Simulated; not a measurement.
Computed with DFT PBE, scalar-relativistic, plane waves, PAW. Cutoff 420 eV, Γ-centred meshes of about 0.25 Å⁻¹ or finer for metals and 0.3 Å⁻¹ for insulators (2π included), Gaussian smearing. Collinear spin where magnetic atoms keep a moment.

These relaxed cells of VIn2S3 both derive from the rock-salt structure, more or less distorted, and differ in how V and In are arranged on its sites.

Cell 1. (ferromagnetic moments up to 2.1 μB)

```cif
data_structure
_symmetry_space_group_name_H-M 'C2/c'
_symmetry_Int_Tables_number 15
_cell_length_a 7.0623
_cell_length_b 11.6848
_cell_length_c 6.5281
_cell_angle_alpha 90.000
_cell_angle_beta 109.666
_cell_angle_gamma 90.000
_cell_volume 507.28
loop_
_atom_site_label
_atom_site_type_symbol
_atom_site_symmetry_multiplicity
_atom_site_Wyckoff_symbol
_atom_site_fract_x
_atom_site_fract_y
_atom_site_fract_z
_atom_site_occupancy
V1 V 4 e 0.50000 0.58017 0.75000 1
In1 In 4 e 0.50000 0.08325 0.25000 1
In2 In 4 e 0.50000 0.74585 0.25000 1
S1 S 4 c 0.25000 0.75000 0.50000 1
S2 S 8 f 0.79726 0.93500 0.49654 1
```

Cell 2. (ferromagnetic moments up to 1.8 μB)

```cif
data_structure
_symmetry_space_group_name_H-M 'C2/m'
_symmetry_Int_Tables_number 12
_cell_length_a 6.4549
_cell_length_b 11.1340
_cell_length_c 7.4901
_cell_angle_alpha 90.000
_cell_angle_beta 106.121
_cell_angle_gamma 90.000
_cell_volume 517.14
loop_
_atom_site_label
_atom_site_type_symbol
_atom_site_symmetry_multiplicity
_atom_site_Wyckoff_symbol
_atom_site_fract_x
_atom_site_fract_y
_atom_site_fract_z
_atom_site_occupancy
V1 V 4 g 0.50000 0.16755 0.00000 1
In1 In 2 a 0.00000 0.00000 0.00000 1
In2 In 2 d 0.50000 0.00000 0.50000 1
In3 In 4 h 0.50000 0.34106 0.50000 1
S1 S 4 i 0.70079 0.00000 0.18134 1
S2 S 8 j 0.24294 0.18023 0.19239 1
```

Q: Which ordering is lower in energy, and by how much?

A: Cell 2 (C2/m) is lower; cell 1 (C2/c) lies 77 meV/atom higher. Cell 2, 21.5 Å³/atom, no gap on its mesh: V is surrounded by 6 S at 2.46–2.49 Å; In on a site of symmetry 2/m has 6 S at 2.65–2.70 Å; In on a second site of symmetry 2/m has 6 S at 3.02–3.16 Å; around S on a site of symmetry m lie 2 V at 2.46 Å, 1 In at 2.65 Å and 3 In at 3.02–3.16 Å; 2 more sites not described. Cell 1, 21.1 Å³/atom, no gap on its mesh: V has 4 S at 2.46–2.49 Å and 2 S at 2.79 Å; In on its first site is surrounded by 4 S at 2.76–2.78 Å and 2 S at 3.09 Å; around In on its second site lie 4 S at 2.77–2.78 Å and 2 S at 3.10 Å; S on a site of symmetry -1 has 4 In at 2.76–2.78 Å and 2 V at 2.79 Å; 1 more site not described.

No Hubbard U is applied to the 3d shell of V. Another magnetic order may lie lower. Cells relaxed within their symmetry can be saddle points. Other orderings may lie lower.

Timing: of two of the runs behind this (PBE cell relaxation; inputs of 12 atoms), the shorter took 15 min of wall time and the longer 24 min, on one thread of Intel Xeon Platinum 8488C (Sapphire Rapids). Launch command: `dft run input.yaml --threads 1 --pin off --max-ram 2560MiB --backend cpu --events-out ev --progress --plain --runs-dir out`. The hosts were shared, and the program was a development build.
